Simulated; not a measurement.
# Choice of functional: EuS

```
Eu S
1.0
     0.00000    2.92422    2.92422
     2.92422    0.00000    2.92422
     2.92422    2.92422    0.00000
Eu S
1 1
Direct
  0.00000 0.00000 0.00000
  0.50000 0.50000 0.50000
```

Atoms are numbered in the order listed.

The conventional cell has a = 5.848 Å, b = 5.848 Å, c = 5.848 Å, α = 90.00°, β = 90.00°, γ = 90.00°. Eu (atom 1) is surrounded by 6 S at 2.92 Å. S (atom 2) is surrounded by 6 Eu at 2.92 Å.

The cell was built from the rocksalt type and relaxed in the same program, and has space group Fm-3m; it needn't be a known or the stable phase.

Where the f shell is localised, expect the real compound to differ from this run without U.

The magnetic state is the one reached from the start moments; no search over orders was made, so it needn't be the ground state.

No spin–orbit coupling, which matters for the heavy atoms here.

One fixed cell is solved with several functionals by full-potential LAPW, scalar-relativistically. A positive pressure means that the functional wants a larger cell.

The runs use a Γ-centred 10×10×10 k mesh, Fermi–Dirac smearing of 0.08 eV, basis error target 0.25 meV/atom, spin-polarised from start moments Eu1 7 μB.

(1) One of the runs gave P (GPa) = -3.22, spin moment on Eu1 (μB) = 6.86, lowest spin-up level at Γ above −25 eV, from the valence-band top or, without a gap, the Fermi level (eV) = -20.06. Which setting was it?
A. PBEsol
B. PBE
C. LDA
D. r²SCAN

## Answers

(1) A. The full set:
```json
{"setting": "PBE", "P (GPa)": "0.11", "spin moment on Eu1 (μB)": "6.87", "lowest spin-up level at Γ above −25 eV, from the valence-band top or, without a gap, the Fermi level (eV)": "-20.12"}
{"setting": "LDA", "P (GPa)": "-5.35", "spin moment on Eu1 (μB)": "6.84", "lowest spin-up level at Γ above −25 eV, from the valence-band top or, without a gap, the Fermi level (eV)": "-20.01"}
{"setting": "PBEsol", "P (GPa)": "-3.22", "spin moment on Eu1 (μB)": "6.86", "lowest spin-up level at Γ above −25 eV, from the valence-band top or, without a gap, the Fermi level (eV)": "-20.06"}
{"setting": "r²SCAN", "P (GPa)": "0.78", "spin moment on Eu1 (μB)": "6.92", "lowest spin-up level at Γ above −25 eV, from the valence-band top or, without a gap, the Fermi level (eV)": "-20.93"}
```

Cost: 4 timed runs behind this (inputs of 2 atoms) took 51 to 84 s of wall time each, on one thread of Arm Neoverse V2 (where recorded). Launch command: `dft run input.yaml --threads 1 --pin off --max-ram 3072MiB --backend cpu --events-out ev --progress --plain --runs-dir out`. Some hosts were shared, and the program was a development build.
